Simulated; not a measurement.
Level of theory: DFT PBE, scalar-relativistic, plane waves, PAW. All cells share a 420 eV cutoff and Γ-centred k meshes spaced about 0.3 Å⁻¹ or finer (0.25 for metals, 2π included). No spin polarisation.

Relaxed forms of ScGa2N3:

Cell 1.

Space group P3m1 (No. 156). a = 3.295 Å, b = 3.295 Å, c = 8.113 Å, α = 90.00°, β = 90.00°, γ = 120.00°
| atom | site | symmetry | x | y | z |
| --- | --- | --- | --- | --- | --- |
| Sc | 1a | 3m. | 0.0000 | 0.0000 | 0.9984 |
| Ga | 1c | 3m. | 0.6667 | 0.3333 | 0.6616 |
| Ga | 1b | 3m. | 0.3333 | 0.6667 | 0.3404 |
| N | 1c | 3m. | 0.6667 | 0.3333 | 0.9045 |
| N | 1a | 3m. | 0.0000 | 0.0000 | 0.2613 |
| N | 1b | 3m. | 0.3333 | 0.6667 | 0.5838 |

Cell 2.

Space group Immm (No. 71). a = 3.070 Å, b = 4.464 Å, c = 9.100 Å, α = 90.00°, β = 90.00°, γ = 90.00°
```json
{"atom": "Sc", "site": "2a", "symmetry": "mmm", "x": "0.0000", "y": "0.0000", "z": "0.0000"}
{"atom": "Ga", "site": "4i", "symmetry": "mm2", "x": "0.0000", "y": "0.0000", "z": "0.6686"}
{"atom": "N", "site": "4j", "symmetry": "mm2", "x": "0.5000", "y": "0.0000", "z": "0.8252"}
{"atom": "N", "site": "2d", "symmetry": "mmm", "x": "0.0000", "y": "0.5000", "z": "0.0000"}
```

Cell 3.

Space group Cmc2_1 (No. 36). a = 10.005 Å, b = 5.774 Å, c = 5.244 Å, α = 90.00°, β = 90.00°, γ = 90.00°
```json
{"atom": "Sc", "site": "4a", "symmetry": "m..", "x": "0.0000", "y": "0.8248", "z": "0.5060"}
{"atom": "Ga", "site": "8b", "symmetry": "1", "x": "0.6698", "y": "0.1661", "z": "0.9978"}
{"atom": "N", "site": "8b", "symmetry": "1", "x": "0.6759", "y": "0.1553", "z": "0.6218"}
{"atom": "N", "site": "4a", "symmetry": "m..", "x": "0.0000", "y": "0.1799", "z": "0.5997"}
```

Their energies and Kohn–Sham gaps, in order of energy:

| row | ΔE (meV/atom) | gap on mesh (eV) |
| --- | --- | --- |
| a | 0 | 2.92 |
| b | 42 | 1.88 |
| c | 235 | 1.54 |

Question: Which row belongs to which cell?

Answer: Row a is cell 3, row b is cell 1, row c is cell 2. Counting N atoms around Ga and Sc (those within 1.25 times the shortest such distance or 1.15 times the sum of covalent radii, 1.27 where that leaves under three): cell 1 (P3m1, 12.7 Å³/atom) has Sc 4, Ga 4; cell 2 (Immm, 10.4 Å³/atom) has Sc 6, Ga 6; cell 3 (Cmc2_1, 12.6 Å³/atom) has Sc 4, Ga 4.

Gaps are read on each cell's k mesh and can be smaller between its points; Kohn–Sham gaps at this level usually fall short of measured ones. With atoms moved at random, cell 1 and cell 3 came back. Cell 2 had no clear such test and can be a saddle point.

Wall-clock times, where recorded: PBE cell relaxation (3 runs, 6 to 12 atoms), 78 s to 4.7 min each on one thread; PBE phonon run, 15 min on 3 threads. They ran on AMD EPYC 7R43 (Zen 3). Launch command of the longest: `dft run input.yaml --threads 3 --pin off --max-ram 7680MiB --backend cpu --events-out ev --progress --plain --runs-dir out`. The times give a sense of scale, and aren't a controlled comparison. The hosts were shared, so the times are rough. The program was a development build.
